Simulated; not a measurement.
## An added C started as a split pair with a F atom in rutile ZnF2, 73 atoms, charge 0

Method: DFT, PBEsol, PAW, plane waves.

Command:

```sh
dft run in.yaml --threads 8 --pin off --max-ram 118750MiB --runs-dir r --events-out ev --progress --plain --backend cuda --devices 0,
```

The input less its lattice and atoms:

```yaml
crystal:
  symmetry: { detect: false }
kpoints:
  mp_grid: { grid: [1, 1, 1], shift: [0.25, 0.25, 0.25] }
hamiltonian:
  xc: pbesol
scf:
  occupations: { method: fermi_dirac, width: 0.01 }
relax:
  f_tol: 0.03
  max_steps: 80
  escape_saddle: false
  adjacent_minimum: "off"
output:
  forces: true
  eigenvalues: true
  populations: true
```

Start:

```
Zn F C
1.0
     9.43424    0.00000    0.00000
     0.00000    9.43424    0.00000
     0.00000    0.00000    9.38586
Zn F C
24 48 1
Direct
  0.99734 0.99660 0.99880
  0.00117 0.99926 0.33581
  0.00291 0.00114 0.66830
  0.00140 0.49895 0.99954
  0.00368 0.49989 0.33484
  0.99727 0.50191 0.66797
  0.50011 0.00587 0.99936
  0.49811 0.00020 0.33359
  0.49917 0.99591 0.66886
  0.50075 0.49843 0.99636
  0.50109 0.49973 0.33547
  0.50225 0.50091 0.66513
  0.25008 0.25014 0.16689
  0.24979 0.24986 0.49815
  0.25146 0.24994 0.83484
  0.25126 0.74954 0.16758
  0.25035 0.74714 0.50267
  0.25403 0.74875 0.83459
  0.74738 0.25272 0.16942
  0.75014 0.25174 0.50061
  0.75035 0.24918 0.83698
  0.74628 0.75105 0.17038
  0.74974 0.74832 0.50154
  0.74819 0.74918 0.83249
  0.15271 0.15101 0.99858
  0.15170 0.15088 0.33361
  0.14975 0.15324 0.66387
  0.15209 0.65201 0.00084
  0.15152 0.65086 0.33227
  0.15447 0.65284 0.66698
  0.65002 0.15438 0.00055
  0.65488 0.15142 0.33218
  0.64997 0.15319 0.66571
  0.64909 0.65338 0.00048
  0.65005 0.64882 0.33208
  0.65321 0.65032 0.67128
  0.35029 0.34754 0.99908
  0.35151 0.34653 0.32746
  0.34965 0.34912 0.66430
  0.34684 0.85230 0.00163
  0.34660 0.84859 0.33424
  0.34727 0.84709 0.66646
  0.84771 0.34859 0.99945
  0.84755 0.34421 0.33583
  0.84284 0.34944 0.66302
  0.84903 0.84789 0.99620
  0.84649 0.85092 0.33564
  0.85031 0.84574 0.66830
  0.09828 0.40171 0.16555
  0.10074 0.39939 0.50440
  0.10165 0.40228 0.83441
  0.09478 0.90087 0.16603
  0.09946 0.90325 0.50084
  0.09726 0.90072 0.83008
  0.59888 0.40250 0.16668
  0.53805 0.34470 0.50289
  0.59579 0.40193 0.83251
  0.59942 0.90472 0.17012
  0.59531 0.90041 0.49653
  0.59745 0.90429 0.83222
  0.39985 0.09803 0.16577
  0.40031 0.09713 0.49968
  0.40423 0.09916 0.82875
  0.40382 0.60079 0.16598
  0.40189 0.59915 0.49966
  0.40456 0.59607 0.83706
  0.90526 0.09693 0.16831
  0.90251 0.09915 0.50038
  0.90162 0.10170 0.83273
  0.89857 0.60105 0.16802
  0.90268 0.59717 0.49820
  0.90127 0.59780 0.82999
  0.65373 0.45541 0.50114
```

Steps:

```csv
step,energy less the first (eV),largest force component (eV/Å)
start,0.000,1.241
1,-0.779,1.548
2,-1.459,1.791
3,-1.846,0.832
4,-2.181,0.484
5,-2.386,0.359
6,-2.435,1.088
7,-2.569,0.347
8,-2.680,0.152
9,-2.699,0.783
10,-2.755,0.239
11,-2.781,0.148
12,-2.809,0.184
13,-2.822,0.182
14,-2.830,0.079
15,-2.832,0.015
16,-2.832,0.014
```

End:

```xyz
73
Lattice="9.4342 0.0000 0.0000 0.0000 9.4342 0.0000 0.0000 0.0000 9.3859" Properties=species:S:1:pos:R:3 pbc="T T T"
Zn    9.4336    9.4225    9.3543
Zn    9.4298    9.4204    3.1004
Zn    0.0614    9.3854    6.2515
Zn    9.4134    4.7871    0.0040
Zn    0.0772    4.8014    3.0967
Zn    0.0493    4.7842    6.2896
Zn    4.7050    0.0381    9.3792
Zn    4.7618    0.0468    3.1254
Zn    4.6019    0.0148    6.2462
Zn    4.7256    4.7209    0.0332
Zn    4.5437    4.7899    3.0738
Zn    4.9209    4.6255    6.3229
Zn    2.2981    2.3672    1.5183
Zn    2.3088    2.3729    4.6729
Zn    2.3291    2.4036    7.8065
Zn    2.3834    7.1576    1.5340
Zn    2.4307    7.0876    4.6709
Zn    2.3984    7.0109    7.8144
Zn    7.0512    2.3288    1.5598
Zn    7.5371    2.5808    4.6333
Zn    7.1752    2.3982    7.9035
Zn    7.0326    7.0826    1.5879
Zn    7.0596    7.0975    4.7073
Zn    7.0709    7.1536    7.8373
F     1.3866    1.4629    9.3445
F     1.3986    1.4489    3.1024
F     1.3861    1.4285    6.2639
F     1.4385    6.2160    9.3815
F     1.4867    6.1938    3.1184
F     1.4468    6.1861    6.2185
F     6.1403    1.4500    9.3649
F     6.3138    1.2616    3.0144
F     5.6667    1.8868    6.2989
F     6.1159    6.2259    0.0114
F     6.1116    6.1070    3.1805
F     6.1355    6.2761    6.2935
F     3.3247    3.2564    9.3795
F     3.0100    3.4621    3.0400
F     3.1365    3.3042    6.2404
F     3.3322    7.9994    9.3324
F     3.3723    7.9735    3.1089
F     3.3059    7.9394    6.2688
F     8.0815    3.2634    0.0929
F     8.1934    3.2902    2.9483
F     8.3068    3.1885    6.4916
F     8.0004    8.0062    0.0159
F     7.9802    7.9940    3.1432
F     8.0562    7.9959    6.2368
F     0.9549    3.8866    1.5005
F     0.8369    3.7835    4.6855
F     1.0097    3.9271    7.8807
F     0.9578    8.5332    1.5496
F     0.9560    8.4949    4.6484
F     0.9595    8.4948    7.8266
F     5.6043    3.8051    1.6777
F     4.8891    2.8608    4.3063
F     5.8530    3.8599    8.0807
F     5.6054    8.4912    1.5356
F     5.6723    8.6100    4.7512
F     5.6939    8.6638    7.7595
F     3.7751    0.9533    1.5742
F     3.6020    0.7748    4.6647
F     3.7055    0.8965    7.8267
F     3.7699    5.7032    1.4890
F     3.8467    5.6093    4.6995
F     3.8505    5.5694    7.7637
F     8.5385    0.8911    1.5249
F     8.5732    0.9363    4.6925
F     8.4140    0.8332    7.7876
F     8.5091    5.7175    1.5763
F     8.4615    5.5996    4.6962
F     8.4926    5.6893    7.8308
C     5.8090    3.1546    5.3029
```

The run converged.

Time: 28 s of wall time on one NVIDIA GB300 with 8 processor threads, on a host shared with other runs; peak host memory 2 GiB.

Q: How much energy did the relaxation gain, and which atom moved most?

A: 2.83 eV in 16 steps, from a start with small random displacements (neighbours that lie too close to an added atom are first pushed off); atom 73 (C) moved 1.34 Å, the median atom 0.08 Å (drift of the whole cell removed).

The one k point has no symmetry partners, which can distort the end along one axis.
